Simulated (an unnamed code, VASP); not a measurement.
## SrTe in VASP and in the unnamed code

The input INCAR:

```
SYSTEM = SrTe
PREC     = Accurate       ! precision mode
ENCUT    = 520            ! plane-wave cutoff, eV
EDIFF    = 1E-6           ! SCF threshold, eV
ISMEAR   = 0              ! smearing method
SIGMA    = 0.05           ! smearing width, eV
LREAL    = .FALSE.        ! projectors in reciprocal space
LASPH    = .TRUE.         ! aspherical terms in the spheres
NELM     = 100            ! most SCF steps
ALGO     = Normal         ! electronic algorithm
ISIF     = 2              ! what is computed and relaxed
LWAVE    = .FALSE.        ! write WAVECAR
LCHARG   = .TRUE.         ! write CHGCAR
GGA      = PS             ! functional
LELF     = .TRUE.         ! ELF
LVHAR    = .TRUE.       
NBANDS   = 15             ! bands
```

KPOINTS

```
Automatic mesh
0
G
  4 4 4
  0 0 0
```

The input POSCAR:

```
SrTe
1.0
    0.0000000000      3.6486266216      3.6486266216
    3.6486266216      0.0000000000      3.6486266216
    3.6486266216      3.6486266216      0.0000000000
Sr Te
1 1
Direct
    0.0000000000      0.0000000000      0.0000000000
    0.2500000000      0.2500000000      0.2500000000
```

Input for the unnamed code:

```yaml
crystal:
  lattice:
    - [0.0, 3.6486266216, 3.6486266216]
    - [3.6486266216, 0.0, 3.6486266216]
    - [3.6486266216, 3.6486266216, 0.0]
  atoms:
    - { symbol: Sr, position: [0.0, 0.0, 0.0] }
    - { symbol: Te, position: [0.25, 0.25, 0.25] }
basis:
  ecutwfc: 420
kpoints:
  mp_grid: { grid: [4, 4, 4] }
hamiltonian:
  xc: pbesol
scf:
  occupations: { method: gaussian, width: 0.05 }
output:
  forces: true
  stress: true
  eigenvalues: true
```

The cell comes from a database or a generator and needn't be the stable form of this composition.

Alike in both runs: task single point; functional PBEsol; k mesh 4 × 4 × 4; occupations gaussian, width 0.05 eV; no spin polarisation.

|  | VASP | unnamed code |
| --- | --- | --- |
| version | VASP 6.6.1 | unnamed code |
| potentials or method | VASP PAW PBE potentials, release 64 (Sr_sv, Te) | scalar-relativistic, plane waves, PAW |
| plane-wave cutoff (eV) | 520 | 420 |
| valence electrons in the cell | 16 | 26 |

|  | VASP | unnamed code | unnamed code less VASP |
| --- | --- | --- | --- |
| gap on the k mesh at the Fermi level (eV) | 2.76 | 2.76 | -0.002 |
| least direct gap on the mesh (eV) | 2.96 | 2.95 | -0.005 |
| pressure (GPa) | 0.7 | 0.6 | -0.10 |

The two sets of potentials don't hold the same shells in valence.

Caveats: the PAW data sets were made with another functional, which shifts forces and pressure a little (VASP); spin-orbit coupling is left out, which moves the levels of the heavy elements. A k mesh can miss the band edges.

How long it took:

- unnamed code: 3 s of wall time on 1 thread (processor not recorded), started by `dft run input.yaml --threads 1 --pin off --max-ram 1228MiB --backend cpu --events-out ev --progress --plain --runs-dir out`.

Each time is that of a single run on a host shared with other jobs, which can slow it. A run may also have computed things that aren't shown. The unnamed code was a development build.
